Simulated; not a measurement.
InBAs2 as one 4-atom ordering (P-4m2) on the zincblende lattice at its r2SCAN geometry, run in a plane-wave code at 2 levels of theory. No spin polarisation. The prototype was imposed, so other structures may be more stable.

The r2SCAN input:
```yaml
crystal:
  lattice:
    - [3.7578726002, 0.0, 0.0]
    - [0.0, 3.7578726002, 0.0]
    - [0.0, 0.0, 5.7597366445]
  atoms:
    - { symbol: B, position: [0.0, 0.0, 0.0] }
    - { symbol: As, position: [0.0, 0.5, 0.1943776312] }
    - { symbol: In, position: [0.5, 0.5, 0.5] }
    - { symbol: As, position: [0.5, 0.0, 0.8056223688] }
kpoints:
  mp_grid: { grid: [8, 8, 4] }
  band_path:
    path:
      - [0.0, 0.0, 0.0]
      - [0.0, 0.5, 0.0]
      - [0.5, 0.5, 0.0]
      - [0.0, 0.0, 0.5]
      - [0.0, 0.5, 0.5]
      - [0.5, 0.5, 0.5]
    npoints: 1
hamiltonian:
  xc: r2scan
scf:
  occupations: { method: fermi_dirac, width: 0.02 }
  n_extra_bands: 5
output:
  forces: true
  stress: true
  eigenvalues: true
```

Main results, then, where recorded, the levels near the gap in eV from the Fermi energy (columns number the bands from 0), one row a point of the path (Γ, X, M, Z, R, A):
```
Crystal: 4 atoms, lattice volume = 81.337 Å³
Symmetry: 8 space group operations
Space group: P-4m2 (ITA 115)
```
```
Basis set: ecut = 500 eV, 2077 PW (Γ)
Bands: 28, of which v1, the nominal top of the filled ones, is band 23 counted from 1 (22 counted from 0)
k-points: 45 of 256 (time reversal used)
Free energy (F): -15497.147362 eV
Internal energy: -15497.147115 eV  (E = F + TS)
E sigma→0 (E₀):  -15497.147239 eV
Entropy (-TS):   -0.000247 eV (-0.062 meV/atom)
Fermi energy:    9.772114 eV
--- Forces (eV/Å), atoms counted from 1 ---
  atom   1  B       0.00000      0.00000      0.00000
  atom   2  As      0.00000      0.00000    -0.00277
  atom   3  In      0.00000      0.00000      0.00000
  atom   4  As      0.00000      0.00000      0.00277
--- Stress (GPa, compression-positive) ---
       -0.059102       0.000000       0.000000
        0.000000      -0.059102       0.000000
        0.000000       0.000000       0.131345
  P = ⅓ Tr σ = 0.0044 GPa (0.044 kbar)
```
```tsv
band_20	band_21	band_22	band_23	band_24	band_25
-1.219	-0.040	-0.040	0.026	0.646	2.000
-4.205	-3.289	-0.813	1.205	3.733	3.918
-3.957	-3.957	-3.221	0.459	0.845	0.845
-3.930	-1.123	-1.123	0.608	1.110	3.543
-2.252	-2.227	-0.670	0.078	0.964	2.742
-4.760	-4.574	-4.574	3.732	3.732	4.279
```

r2SCAN gives a direct gap of 0.07 eV at Γ. (With 0.02 eV of smearing so small a gap leaves both edges partly filled, and it could close between the points sampled.)

Q: In the first input these blocks are replaced (the band path and keys that only write files left aside):
```yaml
kpoints:
  mp_grid: { grid: [6, 6, 4] }
hamiltonian:
  xc: hse06
```
What comes out?

A:
```
Basis set: ecut = 420 eV, 1563 PW (Γ)
Bands: 28, of which v1, the nominal top of the filled ones, is band 23 counted from 1 (22 counted from 0)
k-points: 30 of 144 (time reversal used)
Exchange kernel: α = 0.2500, screened, ω = 0.2079 Å⁻¹, Wigner–Seitz truncation, v(0) = 1046.5878 eV·Å³, q-mesh 6×6×4
hybrid outer 1: dexx = +1.687e-2 eV, tail = 1.13e-4 eV
hybrid outer 2: dexx = +1.217e-6 eV, tail = 3.34e-8 eV, Δε = 1.86e-3 eV, ΔF = 6.35e-3 eV/Å
hybrid outer 3: dexx = +2.745e-10 eV, tail = 1.39e-10 eV, Δε = 3.42e-5 eV, ΔF = 8.97e-5 eV/Å
Free energy (F): -15471.723283 eV
Fermi energy:    9.801983 eV
--- Forces (eV/Å), atoms counted from 1 ---
  atom   1  B       0.00000      0.00000      0.00000
  atom   2  As      0.00000      0.00000    -0.03792
  atom   3  In      0.00000      0.00000      0.00000
  atom   4  As      0.00000      0.00000      0.03792
--- Stress (GPa, compression-positive) ---
       -0.588804       0.000000       0.000000
        0.000000      -0.588804       0.000000
        0.000000       0.000000      -0.651437
  P = ⅓ Tr σ = -0.6097 GPa (-6.097 kbar)
```
```tsv
band_20	band_21	band_22	band_23	band_24	band_25
-1.409	-0.250	-0.250	0.248	0.784	2.137
-4.594	-3.622	-1.059	1.490	3.917	4.137
-4.337	-4.337	-3.596	0.581	0.934	0.934
-4.305	-1.368	-1.368	0.802	1.329	3.635
-2.545	-2.518	-0.911	0.266	1.135	3.015
-5.191	-4.988	-4.988	3.961	3.961	4.561
```
With HSE06 the gap is 0.50 eV and direct, at Γ. The lowest empty level at R lies only 17 meV higher, so the place of the conduction bottom isn't settled. With the atoms held, the mean pressure is -0.6 GPa (compression positive). The stress of a hybrid is loosely converged here.

Small level splittings and stresses of the hybrids carry the error of their coarser meshes.

Totals of different functionals can't be compared.

Spin-orbit coupling is left out, which matters wherever the heavy atoms make up the band edges.

Cost: 5 timed runs behind this (inputs of 4 atoms) took 7.4 s to 2.7 min of wall time each (median 20 s), on 2 threads of Intel Xeon Platinum 8488C (Sapphire Rapids). Among them: r2SCAN single point, 10 s; r2SCAN relaxation, 30 s; HSE06 single point, 2.7 min. Launch command: `dft run input.yaml --threads 2 --pin off --max-ram 2211MiB --backend cpu --events-out ev --progress --plain --runs-dir out`. The times give a sense of scale, and aren't a controlled comparison. The hosts were shared, so the times are rough. The program was a development build.
